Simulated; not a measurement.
Method: DFT PBE, scalar-relativistic, plane waves, PAW. All cells share a 420 eV cutoff and Γ-centred k meshes spaced about 0.3 Å⁻¹ or finer (0.25 for metals, 2π included). No spin polarisation in the final relaxations.

Temperature and zero-point effects are left out. All come from trial cells, and lower structures may exist.

Question: Order these relaxed structures of CdO5 by energy, lowest first, with the energy over the lowest of them.
A.

Space group P4/mmm (No. 123). a = 3.244 Å, b = 3.244 Å, c = 8.579 Å, α = 90.00°, β = 90.00°, γ = 90.00°
```json
{"atom": "Cd", "site": "1a", "symmetry": "4/mmm", "x": "0.0000", "y": "0.0000", "z": "0.0000"}
{"atom": "O", "site": "2g", "symmetry": "4mm", "x": "0.0000", "y": "0.0000", "z": "0.5709"}
{"atom": "O", "site": "2h", "symmetry": "4mm", "x": "0.5000", "y": "0.5000", "z": "0.5708"}
{"atom": "O", "site": "1c", "symmetry": "4/mmm", "x": "0.5000", "y": "0.5000", "z": "0.0000"}
```

B.

Space group P-6m2 (No. 187). a = 3.780 Å, b = 3.780 Å, c = 8.855 Å, α = 90.00°, β = 90.00°, γ = 120.00°
```
atom  site  symmetry       x       y       z
  Cd    1a      -6m2  0.0000  0.0000  0.0000
   O    2g       3m. 0.0000  0.0000  0.5685
   O    2i       3m. 0.6667  0.3333  0.5685
   O    1c      -6m2  0.3333  0.6667  0.0000
```

Answer: B (0 meV/atom), A (35 meV/atom). Forms: B P-6m2; A P4/mmm. Counting O atoms around Cd (those within 1.25 times the shortest such distance or 1.15 times the sum of covalent radii): B has Cd 3; A has Cd 4. B and A both hold O–O pairs.

Weakly bound directions are ill-defined at this level, which has no dispersion term (P-6m2, P4/mmm), and this can change margins and order among such cells. Cells relaxed within their symmetry can be saddle points. Some structure types and database cells were kept out of the candidates from the start, so a known form may be missing.

Timing: 4 of the runs behind this (PBE cell relaxation; inputs of 6 atoms) needed 40 s to 2.1 min of wall time each, on one thread of Intel Xeon at 2.5 GHz (Skylake/Cascade Lake). Launch command: `dft run input.yaml --threads 1 --pin off --max-ram 2560MiB --backend cpu --events-out ev --progress --plain --runs-dir out`. The hosts were shared with other jobs. The program was a development build.
